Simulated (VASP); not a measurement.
# CdS, surface energy: which settings are enough?

CdS, slab, 16 atoms in the cell. PBEsol; PAW potentials Cd, S (PBE set). VASP 6.6.1.

Wanted: surface energy, atoms not relaxed within 0.02 J/m²; face levels within 0.04 eV.

Crystal: CdS, P6_3mc; Face: (1 0 0); Starting cell: bulk cell relaxed first with the same functional.

Face levels: vacuum level at each face, counted from the middle of the gap.

The series start from vacuum (Å): 12; k spacing (1/Å): 0.35; Cutoff ENCUT (eV): 360; LREAL: .FALSE.; ALGO: Normal; atomic planes: 6. Each series keeps the choices made before it, and each single choice may use up half of a tolerance. Times cover all steps of a run.

## Vacuum (Å)

| Vacuum (Å) | Surface energy, atoms not relaxed (J/m²) | Face levels, largest deviation (eV) | Time (s) |
|---|---|---|---|
| 7 | 0.650 | 0.003 | 73 |
| 9 | 0.653 | 0.000 | 85 |
| 12 | 0.653 | 0.000 | 133 |
| 20 (reference) | 0.654 | 0.000 | 187 |

Chosen: 7, the loosest value from which every tighter one stays within half of the tolerance.

## k spacing (1/Å)

| k spacing (1/Å) | Surface energy, atoms not relaxed (J/m²) | Face levels, largest deviation (eV) | Time (s) |
|---|---|---|---|
| 0.6 | 0.656 | 0.041 | 40 |
| 0.45 | 0.651 | 0.015 | 75 |
| 0.35 | 0.650 | 0.008 | 73 |
| 0.2 (reference) | 0.650 | 0.000 | 150 |

Chosen: 0.45.

## Cutoff ENCUT (eV)

| Cutoff ENCUT (eV) | Surface energy, atoms not relaxed (J/m²) | Face levels, largest deviation (eV) | Time (s) |
|---|---|---|---|
| 280 | 0.651 | 0.003 | 46 |
| 320 | 0.651 | 0.003 | 52 |
| 360 | 0.651 | 0.001 | 75 |
| 500 (reference) | 0.652 | 0.000 | 127 |

Chosen: 280.

## LREAL

| LREAL | Surface energy, atoms not relaxed (J/m²) | Face levels, largest deviation (eV) | Time (s) |
|---|---|---|---|
| .FALSE. | 0.651 | 0.000 | 46 |
| Auto | 0.651 | 0.000 | 58 |

Chosen: .FALSE.; no other choice that stays within half of the tolerance saves 30 % of the time.

## ALGO

| ALGO | Surface energy, atoms not relaxed (J/m²) | Face levels, largest deviation (eV) | Time (s) |
|---|---|---|---|
| Normal | 0.651 | 0.000 | 46 |
| Fast | 0.651 | 0.000 | 47 |
| All | 0.651 | 0.000 | 48 |

Chosen: Normal.

## Atomic planes

| Atomic planes | Surface energy, atoms not relaxed (J/m²) | Face levels, largest deviation (eV) | Time (s) |
|---|---|---|---|
| 4 | 0.630 | 0.103 | 28 |
| 6 | 0.651 | 0.039 | 46 |
| 8 | 0.654 | 0.012 | 75 |
| 12 (reference) | 0.656 | 0.000 | 185 |

Chosen: 8.

## All choices together

| Input | Surface energy, atoms not relaxed (J/m²) | Face levels, largest deviation (eV) | Time (s) |
|---|---|---|---|
| program defaults, 7 A of vacuum, k spacing 0.5 1/A (naive) | 0.651 | 0.033 | 18 |
| chosen settings | 0.654 | 0.018 | 75 |
| reference settings throughout | 0.660 | 0.000 | 2003 |

The tolerance is met.

Values of the reference run: Face levels: 4.74, 4.74 eV.

## The input

INCAR.step1:
```
SYSTEM = CdS
  PREC = Accurate
  ENCUT = 280
  EDIFF = 1E-6
  ISMEAR = 0
  SIGMA = 0.05
  LREAL = .FALSE.
  LASPH = .TRUE.
  ALGO = Normal
  NELM = 120
  LWAVE = .FALSE.
  LCHARG = .FALSE.
  GGA = PS
  KPAR = 4
```

INCAR.step2, as INCAR.step1 but for:
```
- EDIFF = 1E-6
+ EDIFF = 1E-7
+ LVHAR = .TRUE.
+ LVACPOTAV = .TRUE.
+ LDIPOL = .TRUE.
+ IDIPOL = 3
+ DIPOL = 0.5 0.5 0.5
+ AMIN = 0.01
```

KPOINTS.step1:
```
Automatic mesh
0
Gamma
  4 3 15
  0 0 0
```

KPOINTS.step2:
```
Automatic mesh
0
Gamma
  4 3 1
  0 0 0
```

POSCAR.step1:
```
CdS
1.0
    4.1234435812      0.0000000000      0.0000000000
    0.0000000000      6.7171941790      0.0000000000
    2.0617217906      0.0000000000      3.5710068924
Cd S
2 2
Direct
    0.6666666700      0.5000000000      0.6666666700
    0.3333333300      0.0000000000      0.3333333300
    0.6666666700      0.8761070977      0.6666666700
    0.3333333300      0.3761070977      0.3333333300
```

POSCAR.step2:
```
CdS
1.0
    4.1234435812      0.0000000000      0.0000000000
    0.0000000000      6.7171941790      0.0000000000
    0.0000000000      0.0000000000     18.9033563332
Cd S
8 8
Direct
    0.0000000050      0.5000000000      0.2481218453
    0.4999999950      0.0000000000      0.1851523051
    0.5000000050      0.5000000000      0.4370304618
    0.9999999950      0.0000000000      0.3740609218
    0.0000000050      0.5000000000      0.6259390782
    0.4999999950      0.0000000000      0.5629695382
    0.5000000050      0.5000000000      0.8148476949
    0.9999999950      0.0000000000      0.7518781547
    0.0000000050      0.8761070977      0.2481218453
    0.4999999950      0.3761070977      0.1851523051
    0.5000000050      0.8761070977      0.4370304618
    0.9999999950      0.3761070977      0.3740609218
    0.0000000050      0.8761070977      0.6259390782
    0.4999999950      0.3761070977      0.5629695382
    0.5000000050      0.8761070977      0.8148476949
    0.9999999950      0.3761070977      0.7518781547
```

Commands (each step's output is kept before the next begins):
```
cat potpaw_PBE.64/Cd/POTCAR potpaw_PBE.64/S/POTCAR > POTCAR
cp INCAR.step1 INCAR
cp KPOINTS.step1 KPOINTS
cp POSCAR.step1 POSCAR
mpirun -np 4 vasp_std > vasp.out
rm WAVECAR CHG
cp INCAR.step2 INCAR
cp KPOINTS.step2 KPOINTS
cp POSCAR.step2 POSCAR
mpirun -np 4 vasp_std > vasp.out
```

The naive input happens to agree within the tolerance here, in 18 s.

Limits: The face is cut as in the bulk; no reconstruction is tried; the program found no field-free region, so the vacuum level is rough; the atoms keep their starting positions, so the number serves for convergence, not as the relaxed result; band edges are those on the mesh, and even and odd meshes hold different points.

The chosen input took VASP 6.6.1 75 s on 4 cores (Intel Xeon Platinum 8259CL @ 2.50GHz (Skylake/Cascade Lake)), a shared host.
